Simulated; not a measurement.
Set up this calculation, as the native input.

- Task: relaxation of cell and atoms
- Functional: PBE
- Dispersion: D3(BJ)
- Potentials or basis: built-in PAW
- Cutoff: 420 eV (not typed: the program's choice for these potentials)
- k mesh: 8 × 8 × 8
- Occupations: fermi-dirac, width 0.05 eV
- Spin: no spin polarisation

TiSe:

```
CELL_PARAMETERS angstrom
3.20359 0.00000 0.00000
0.00000 3.20359 0.00000
0.00000 0.00000 3.20359
ATOMIC_POSITIONS crystal
Ti 0.00000 0.00000 0.00000
Se 0.50000 0.50000 0.50000
```

The cell was built by a generator and needn't be a form met in nature.

The input as run:

input.yaml

```yaml
crystal:
  lattice:
    - [3.20359, 0.0, 0.0]
    - [0.0, 3.20359, 0.0]
    - [0.0, 0.0, 3.20359]
  atoms:
    - { symbol: Ti, position: [0.0, 0.0, 0.0] }
    - { symbol: Se, position: [0.5, 0.5, 0.5] }
hamiltonian:
  xc: pbe
  pseudopotentials: { kind: paw }
  dispersion: d3bj
kpoints:
  mp_grid: { grid: [8, 8, 8] }
scf:
  occupations: { method: fermi_dirac, width: 0.05 }
output:
  forces: true
  stress: true
  eigenvalues: true
  write_density: true
  write_potential: true
  elf: true
  volumetric_format: npy
relax:
  f_tol: 0.01
  max_steps: 40
  cell: { stress_tol: 0.05 }
```

Potentials or basis: built-in PAW.

Command:

```sh
$ dft run input.yaml --threads 2 --pin off --max-ram 5632MiB --backend cpu --events-out ev --progress --plain --runs-dir out
```

It gave:

* Relaxed volume: 15.63 Å³/atom
* Relaxed cell: a = 3.150 Å, b = 3.150 Å, c = 3.150 Å, α = 90.00°, β = 90.00°, γ = 90.00°
* Space group after relaxing (to 0.05 Å): Pm-3m (No. 221)
* Energy gained by relaxing: 15.6 meV/atom
* Ionic steps: 5
* Pressure after relaxing: 0.0 GPa
* Band gap on the k mesh: none (metal or under the smearing width)

Caveat: the plane-wave basis is chosen anew once the cell has moved, so the energies of steps on either side of that aren't comparable; pairwise dispersion overbinds metals, which lowers pressure and volume.

It took 4.9 s on 2 threads of Arm Neoverse V1, with other jobs on the host, peak memory 0.32 GiB.
